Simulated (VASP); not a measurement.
Write the native input for VASP 6.6.1 that does the following.

| Item | Value |
| --- | --- |
| Task | single point |
| Functional | PBEsol |
| Potentials or basis | VASP PAW PBE potentials, release 64 (In_d, P) |
| Cutoff | 520 eV |
| k mesh | 6 × 6 × 4 |
| Occupations | gaussian, width 0.1 eV |
| Spin | no spin polarisation |
| Dipole correction | no |
| Further INCAR settings | ALGO = Fast; EDIFF = 1e-06; NBANDS = 26 |

The structure of InP lies in POSCAR:

```
InP
1.0
    4.1500000000      0.0000000000      0.0000000000
   -2.0750000000      3.5940054000      0.0000000000
    0.0000000000      0.0000000000      6.8000000000
In P
2 2
Direct
    0.3333333000      0.6666667000      0.0000000000
    0.6666667000      0.3333333000      0.5000000000
    0.3333333000      0.6666667000      0.3770000000
    0.6666667000      0.3333333000      0.8770000000
```

The cell was built by a generator and needn't be a form met in nature.

These files were run (other wordings do the same):

INCAR

```
  ALGO = Fast
  EDIFF = 1E-6
  ENCUT = 520
  GGA = PS
  ISIF = 2
  ISMEAR = 0
  LASPH = True
  LCHARG = False
  LREAL = False
  LWAVE = False
  NBANDS = 26
  NELM = 100
  PREC = Accurate
  SIGMA = 0.1
```

KPOINTS

```
k-points
0
Gamma
  6 6 4
```

Potentials or basis: VASP PAW PBE potentials, release 64 (In_d, P).

The run is started by

```console
$ cat potpaw_PBE.64/In_d/POTCAR potpaw_PBE.64/P/POTCAR > POTCAR
$ mpirun -np 1 vasp_std > vasp.out
```

Results of the run:

```yaml
Pressure: 0.0 GPa
Largest_force: 0.111 eV/Å
Band_gap_on_the_k_mesh: 0.66 eV, direct
```

Caveat: the PAW data sets were made with another functional, which shifts forces and pressure a little; spin-orbit coupling is left out, which moves the levels of the heavy elements.

Wall time 91 s on 1 thread of Intel(R) Xeon(R) Platinum 8488C (Sapphire Rapids), with other jobs on the host, peak memory 0.24 GiB.
